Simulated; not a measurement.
An input (plane waves, PAW) for LaHg₂ (AlB2-type structure) that has something wrong with it:

```yaml
crystal:
  lattice:
    - [5.003085035371, 0.0, 0.0]
    - [-2.501542517686, 4.332798737925, 0.0]
    - [0.0, 0.0, 3.4751506671]
  atoms:
    - { symbol: La, position: [0.0, 0.0, 0.0] }
    - { symbol: Hg, position: [0.3333333333333, 0.6666666666667, 0.5] }
    - { symbol: Hg, position: [0.6666666666667, 0.3333333333333, 0.5] }
basis:
  ecutwfc: "80 eV"
  ecutrho_ratio: 4
kpoints:
  mp_grid: { grid: [8, 8, 8] }
hamiltonian:
  xc: pbesol
scf:
  occupations: { method: gaussian, width: 0.05 }
  max_iter: 75
output:
  forces: true
  stress: true
```

Launched as:
```sh
dft run input.yaml --threads 4 --pin off --max-ram 4096MiB --backend cpu --events-out ev --progress --plain --runs-dir out
```

What the program printed:

```
Warning: basis.ecutwfc = 80 eV is below the records' recommended 420 eV, and the density's cutoff is lower with it unless basis.ecutrho_ratio is high enough to keep the records' density cutoff: compare with a run at a higher cutoff
Warning: basis.ecutrho_ratio = 4 (ecutrho = 320 eV) is below the records' recommended 1680 eV
```

```
SCF iter   1: F=—  HF=-33030.602771 eV  |F-HF|=—  |Δ(HF+E_count)|=         —  Δρ=9.59e-1  dr2=8.41e2
SCF iter   2: F=—  HF=-32753.555269 eV  |F-HF|=—  |Δ(HF+E_count)|=    2.77e2  Δρ=6.09e-1  dr2=2.85e2
SCF iter   3: F=—  HF=-32566.930308 eV  |F-HF|=—  |Δ(HF+E_count)|=    1.87e2  Δρ=1.01e-1  dr2=1.46e1
SCF iter   4: F=—  HF=-32560.237902 eV  |F-HF|=—  |Δ(HF+E_count)|=    6.69e0  Δρ=3.46e-2  dr2=2.77e0
SCF iter   5: F=—  HF=-32559.308069 eV  |F-HF|=—  |Δ(HF+E_count)|=   9.30e-1  Δρ=1.14e-2  dr2=1.47e-1
SCF iter   6: F=—  HF=-32559.273786 eV  |F-HF|=—  |Δ(HF+E_count)|=   3.43e-2  Δρ=3.87e-3  dr2=2.30e-2
SCF iter   7: F=—  HF=-32559.266921 eV  |F-HF|=—  |Δ(HF+E_count)|=   6.86e-3  Δρ=9.01e-4  dr2=1.46e-3
SCF iter   8: F=—  HF=-32559.266425 eV  |F-HF|=—  |Δ(HF+E_count)|=   4.97e-4  Δρ=1.82e-4  dr2=5.74e-5
SCF iter   9: F=—  HF=-32559.232621 eV  |F-HF|=—  |Δ(HF+E_count)|=   3.38e-2  Δρ=7.79e-5  dr2=3.80e-6
SCF iter  10: F=—  HF=-32559.232620 eV  |F-HF|=—  |Δ(HF+E_count)|=   8.88e-7  Δρ=2.34e-5  dr2=3.53e-7
SCF iter  11: F=-32559.232620 eV  HF=-32559.232620 eV  |F-HF|=4.98e-9  |Δ(HF+E_count)|=   2.30e-8  Δρ=3.88e-6  dr2=9.25e-9
```

```
SCF 1 converged in 11 iterations: F = -32559.232620 eV  dr2 = 9.25e-9
SCF converged after 11 iterations
Free energy (F): -32559.232620 eV
E sigma→0 (E₀):  -32559.231232 eV
Entropy (-TS):   -0.002777 eV (-0.926 meV/atom)
Fermi energy:    21.278644 eV
--- Forces (eV/Å), atoms counted from 1 ---
  atom   1  La     0.00000000     0.00000000     0.00000000
  atom   2  Hg     0.00000000     0.00000000     0.00000000
  atom   3  Hg     0.00000000     0.00000000     0.00000000
--- Stress (GPa, compression-positive) ---
      -86.662309       0.000000       0.000000
        0.000000     -86.662309       0.000000
        0.000000       0.000000      -7.420240
  P = ⅓ Tr σ = -60.2483 GPa (-602.483 kbar)
```

**Question.** What is wrong with it?

**Answer.** A cutoff far too low. Against the sound input: basis.ecutwfc: 420 → "80 eV" (the cap on iterations is only a precaution).

The run converged all the same; its pressure of -60 GPa shows the fault against the sound run's. Its energy lies 313277 meV/atom from the sound one. Run time: 1 s on 4 threads of Arm Neoverse N1, with other jobs on the host, peak memory 0.35 GiB. The run before the change (PBEsol, 420 eV, 8×8×8 mesh) gave:

```tsv
run	P (GPa)	gap on the mesh (eV)	cell moment (μB)	largest force component (eV/Å)
sound	0.0	metal	–	0.000
spoiled	-60.2	metal	–	0.000
```

The start was a prototype's sites filled with these elements; the Crystallography Open Database holds the compound in this structure.
